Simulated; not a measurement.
Harmonic thermodynamics of SnF3

Computed with an electronic-structure code, DFT PBE, scalar-relativistic, plane waves, PAW. Plane waves to 420 eV; Γ-centred k mesh 6×6×6; fixed occupations. No spin polarisation. Phonons by linear response, acoustic sum rule imposed.

The cell, relaxed at this level:
```
CELL_PARAMETERS angstrom
3.04394 1.75742 5.09050
-3.04394 1.75742 5.09050
0.00000 -3.51484 5.09050
ATOMIC_POSITIONS crystal
Sn 0.50000 0.50000 0.50000
Sn 0.00000 0.00000 0.00000
F 0.20951 0.72613 0.33671
F 0.79049 0.27387 0.66329
F 0.72613 0.33671 0.20951
F 0.27387 0.66329 0.79049
F 0.33671 0.20951 0.72613
F 0.66329 0.79049 0.27387
```

The cell was found from a proposed guess, not taken from experiment. Spin–orbit coupling is left out, which matters for heavy elements. Modes under 40 cm⁻¹ are poorly fixed.

Force constants from linear response on a 2×2×2 q mesh, interpolated to a fine mesh.

Phonon density of states, in bins of 10 cm⁻¹:
(bin centre (cm⁻¹), share of modes (%)): (-5, 0.0), (5, 0.0), (15, 0.4), (25, 4.6), (35, 5.2), (45, 3.9), (55, 3.7), (65, 3.5), (75, 2.3), (85, 3.4), (95, 4.5), (105, 2.6), (115, 1.0), (125, 4.5), (135, 6.6), (145, 3.0), (155, 0.4), (165, 0.1), (175, 0.0), (185, 0.0), (195, 3.3), (205, 7.9), (215, 3.7), (225, 3.2), (235, 3.9), (245, 2.6), (255, 0.5), (265, 0.0), (275, 0.0), (285, 0.0), (295, 0.0), (305, 0.0), (315, 0.0), (325, 0.0), (335, 0.0), (345, 0.0), (355, 0.0), (365, 1.0), (375, 1.7), (385, 1.3), (395, 1.3), (405, 1.6), (415, 0.6), (425, 0.4), (435, 0.3), (445, 0.1), (455, 3.1), (465, 2.1), (475, 2.3), (485, 0.8), (495, 0.1), (505, 0.2), (515, 4.0), (525, 1.3), (535, 1.1), (545, 1.6), (555, 0.0)

(1) What is the zero-point energy per atom?

(2) How large are the vibrational entropy and heat capacity at 300 K?

(3) Tabulate them against temperature.

Results:

(1) 39.3 meV.

(2) S = 4.16 k_B and C_V = 2.67 k_B per atom, 89 % of the Dulong–Petit value.

(3)
```csv
T (K),F_vib (meV/atom),S (k_B/atom),C_V (k_B/atom)
100,32.6,1.70,1.71
200,11.5,3.13,2.38
300,-20.2,4.16,2.67
400,-59.5,4.95,2.80
500,-104.9,5.58,2.86
600,-155.3,6.10,2.90
700,-209.9,6.55,2.93
800,-268.1,6.95,2.94
900,-329.5,7.29,2.96
1000,-393.7,7.60,2.96
```

The PBE phonon run behind this took 26 min on 3 threads of Intel Xeon at 2.7 GHz, with a peak memory of 3.1 GiB. Launch command: `dft run input.yaml --threads 3 --pin off --max-ram 7680MiB --backend cpu --events-out ev --progress --plain --runs-dir out`. The host was shared, and the program was a development build.
